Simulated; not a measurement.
CsCl-type YbAs

Method: PBE+U (U_eff = 6 eV on Yb 4f), scalar-relativistic; collinear spin; PAW, 420 eV, Γ-centred 8×8×8 mesh, 0.05 eV Gaussian smearing; PAW files: the program's generated set soft_2.

```cif
data_structure
_symmetry_space_group_name_H-M 'P 1'
_symmetry_Int_Tables_number 1
_cell_length_a 3.6283
_cell_length_b 3.6283
_cell_length_c 3.6283
_cell_angle_alpha 90.000
_cell_angle_beta 90.000
_cell_angle_gamma 90.000
_cell_volume 47.77
loop_
_atom_site_label
_atom_site_type_symbol
_atom_site_fract_x
_atom_site_fract_y
_atom_site_fract_z
_atom_site_occupancy
Yb1 Yb 0.00000 0.00000 0.00000 1
As1 As 0.50000 0.50000 0.50000 1
```

The start was a prototype's sites filled with these elements. The Crystallography Open Database lists the compound in space group Fm-3m (rock salt), so this is a trial structure.

* Space group: Pm-3m (No. 221)
* Volume: 23.88 Å³/atom
* Magnetic state: non-magnetic
* Site spin moments: none
* f electrons (orthogonalised atomic orbitals): Yb 13.93
* Bulk modulus (Birch–Murnaghan): 51 GPa
* Pressure derivative B0′: 4.2

Q: Estimate the band gap at this level of theory (PBE+U).

A: zero (metallic).

Q: Estimate the Bader charges at this level of theory (PBE+U).

A: Yb 1.26; As -1.26 e.

With 39 valence electrons in the calculation's cell and no magnetic order, the bands, two electrons each, can't all be full or empty: band theory demands a metal. (Only strong correlation, outside this picture, could make a Mott insulator of it.)

Spin–orbit coupling, which matters for such heavy elements, is left out. The run wasn't fully tested for a lower electronic state. The run holds 0.9 f electrons more on Yb than the trivalent ion has, so it is divalent here. In such compounds it is trivalent as a rule, so this state is likely an artefact, and the extra f charge swells the ion.

Cost: 8 of the runs behind this (inputs of 2 atoms) needed 5 to 15 s of wall time each (median 6.7 s), on 2 threads of Arm Neoverse V1. Launch command: `dft run input.yaml --threads 2 --pin off --max-ram 2662MiB --backend cpu --events-out ev --progress --plain --runs-dir out`. The hosts were shared with other jobs. The program was a development build.
